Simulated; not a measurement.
## Charge transition levels of F started on a Li site in rocksalt LiF

Supercell of 64 atoms (a = 8.015 Å, b = 8.015 Å, c = 8.015 Å, α = 90.00°, β = 90.00°, γ = 90.00°), the single k point (¼, ¼, ¼) without its symmetry partners, the program with PAW and plane waves, without spin–orbit coupling. Each charge state was relaxed with PBEsol; other functionals are single points on PBEsol atoms; where several starts ran, each row takes the lowest. The valence top and gap of the host come from its small cell on a dense mesh, with the band extrema sought between the mesh points, lined up by the mean potential. Energies hold the monopole and alignment terms (assumed dielectric constant 9.0) and put the Fermi level at the host's valence top.

PBEsol (host gap 9.05 eV):

```csv
charge,energy less that of q = +3 (eV),moment (μB),nearest atoms to the placed atom or the middle of the vacant sites (Å)
+3*,0.000,5.0,"F 2.08, F 2.08, F 2.08, F 2.08, F 2.08, F 2.09"
+2*,-1.127,4.0,"F 2.08, F 2.08, F 2.08, F 2.08, F 2.09, F 2.09"
+1,-1.771,3.0,"F 2.08, F 2.09, F 2.09, F 2.09, F 2.09, F 2.09"
0,-1.465,2.0,"F 2.08, F 2.08, F 2.08, F 2.08, F 2.27, F 2.27"
−1,-0.502,1.0,"Li 1.82, F 1.95, F 1.96, Li 2.34, Li 2.34, Li 2.37"
−2,2.610,0 (no spin),"Li 1.81, Li 1.81, Li 1.81, F 2.21, F 2.21, F 2.22"
```

**Question.** Where do the PBEsol transition levels lie? A level (q/q′) is [E(q′) − E(q)]/(q − q′).

**Answer.** Among the charges computed, from the valence top: (+3/+2) at -1.13 eV (with a starred state), below the gap; (+2/+1) at -0.64 eV (with a starred state), below the gap; (+1/0) at 0.31 eV; (0/−1) at 0.96 eV; (−1/−2) at 3.11 eV.

HSE06 (host gap 11.54 eV):

```tsv
charge	energy less that of q = 0 (eV)	moment (μB)	nearest atoms to the placed atom or the middle of the vacant sites (Å)
0	0.000	2.0	F 2.08, F 2.08, F 2.08, F 2.08, F 2.27, F 2.27
−1	1.813	1.0	Li 1.82, F 1.95, F 1.96, Li 2.34, Li 2.34, Li 2.37
−2	6.164	0 (no spin)	Li 1.81, Li 1.81, Li 1.81, F 2.21, F 2.21, F 2.22
```

**Question.** Where do the HSE06 transition levels lie? A level (q/q′) is [E(q′) − E(q)]/(q − q′).

**Answer.** Among the charges computed, from the valence top: (0/−1) at 1.81 eV; (−1/−2) at 4.35 eV.

**Question.** By HSE06 the formation energies against the elements at the valence top are 8.89 eV (q = 0), 10.70 eV (q = −1), 15.05 eV (q = −2). Which of these states is stable with the Fermi level 2.88 eV above the valence top?

**Answer.** E(q) + q·E_F gives 8.89 eV (q = 0), 7.82 eV (q = −1), 9.29 eV (q = −2), so q = −1.

* the charge sits partly or wholly in a band of the host, so this cell can't place a level with this state, and a match or miss with it says little.

A level within a few tenths of an eV of an edge may be shallow, or near the edge only because that functional's gap is too small. A cell of this size at one k point can't place a shallow carrier.

Semilocal functionals tend to spread a hole or an electron that a hybrid traps, and a hybrid on PBEsol atoms lacks the distortion that traps it.

Each state relaxed from few starts and may have missed a lower structure; the structure can change with the charge, also beyond the atoms listed.

The alignment term reaches 0.68 eV here, and the levels are uncertain by a good part of that.

By PBEsol the host's top filled band at this k point lies 0.04 eV below the valence top and its lowest empty band 0.44 eV above the conduction edge. A charge in those bands shifts the levels by as much, and the point-charge term doesn't apply to it.

A level outside the gap means that one of its two charge states isn't stable for a Fermi level in the gap, in this cell.

Both functionals place the (0/−1) and (−1/−2) levels in the lower half of the gap, so the antisite is a deep acceptor, and among the HSE06 states q = −2 is favoured once the Fermi level passes 4.35 eV. Counting ions, q = −2 corresponds to fluoride on a lithium site, and each less negative state adds a hole in F 2p orbitals. In q = −1 the F contacts of 1.95 and 1.96 Å suggest a hole shared in an F–F σ* orbital, much as in a self-trapped hole. Filling that orbital removes the bond: the F contacts lengthen to 2.21 Å, and the extra fluoride moves close to Li, as electrostatics favours.

The neutral state is less convincing. Two holes on neighbouring fluorines would be expected to pair in a closed-shell, F₃⁻-like unit, yet the calculation gives a moment of 2.0 μB and no short F–F bond. The relaxation probably stayed in a high-spin local minimum. A lower neutral state would raise (0/−1) and narrow, or even remove, the stability window of q = −1.

Cost: 19 timed runs behind this needed 0.3 s to 3.8 min of wall time each (median 14 s), on 7 to 8 threads of Arm Neoverse V2 (where recorded), plus one NVIDIA GB200 or GB300 GPU for 5 of the runs. Of these: PBEsol single point (5 runs), 0.3 to 11 s each on 7 to 8 threads, plus one NVIDIA GB300 GPU for one of the runs; PBEsol relaxation (5 runs, 64 atoms), 2.8 s to 2.3 min each on 7 to 8 threads, plus one NVIDIA GB200 GPU for one of the runs; HSE06 single point (8 runs), 4.6 s to 3.8 min each on 7 to 8 threads, plus one NVIDIA GB200 or GB300 GPU for 2 of the runs. Launch command of the longest: `dft run in.yaml --threads 7 --pin off --max-ram 13300MiB --runs-dir r --events-out ev --progress --plain`. This isn't a like-for-like benchmark. Some machines were shared, so the times are rough. The program was a development build.
